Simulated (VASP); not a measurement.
Write the native input for VASP 6.6.1 that does the following.

- Task: relaxation of cell and atoms
- Functional: optB88-vdW
- Potentials or basis: VASP PAW PBE potentials, release 64 (Rh_pv, O)
- Cutoff: 600 eV
- k mesh: 10 × 10 × 10
- Occupations: fermi-dirac, width 0.05 eV
- Spin: no spin polarisation
- Further INCAR settings: ALGO = Normal; EDIFF = 1e-07; IBRION = 2; EDIFFG = -0.01; NSW = 60; ISIF = 3

The structure of RhO2 lies in POSCAR:

```
RhO2
1.0
    0.0000000000      2.3967611300      2.3967611300
    2.3967611300      0.0000000000      2.3967611300
    2.3967611300      2.3967611300      0.0000000000
Rh O
1 2
Direct
    0.0000000000      0.0000000000      0.0000000000
    0.2500000000      0.2500000000      0.2500000000
    0.7500000000      0.7500000000      0.7500000000
```

The cell comes from a database or a generator and needn't be the stable form of this composition.

The input as run:

INCAR

```
PREC = Accurate
ENCUT = 600
EDIFF = 1E-7
ISMEAR = -1
SIGMA = 0.05
LREAL = F
LASPH = T
NELM = 60
ALGO = Normal
ISIF = 3
LWAVE = F
LCHARG = F
GGA = BO
LUSE_VDW = T
AGGAC = 0.0
PARAM1 = 0.1833333333
PARAM2 = 0.22
IBRION = 2
NSW = 60
EDIFFG = -0.01
```

KPOINTS

```
Automatic mesh
0
Gamma
  10 10 10
```

Potentials or basis: VASP PAW PBE potentials, release 64 (Rh_pv, O).

Command:

```bash
$ cat potpaw_PBE.64/Rh_pv/POTCAR potpaw_PBE.64/O/POTCAR > POTCAR
$ mpirun -np 1 vasp_std > vasp.out
```

Results of the run:

| Property | Result |
| --- | --- |
| Relaxed volume | 9.83 Å³/atom |
| Relaxed cell | a = 3.467 Å, b = 3.467 Å, c = 3.467 Å, α = 60.00°, β = 60.00°, γ = 60.00° |
| Space group after relaxing (to 0.05 Å) | Fm-3m (No. 225) |
| Energy gained by relaxing | 39.0 meV/atom |
| Ionic steps | 4 |
| Pressure after relaxing | 0.0 GPa |
| Band gap on the k mesh | none (metal or under the smearing width) |

Caveat: the PAW data sets were made with another functional, which shifts forces and pressure a little; an odd number of electrons without spin polarisation forces a metal; a magnetic or distorted state may lie lower.

Run time: 2.1 min on 1 thread of Intel(R) Xeon(R) 6975P-C (Granite Rapids) (shared host), peak memory 0.34 GiB.
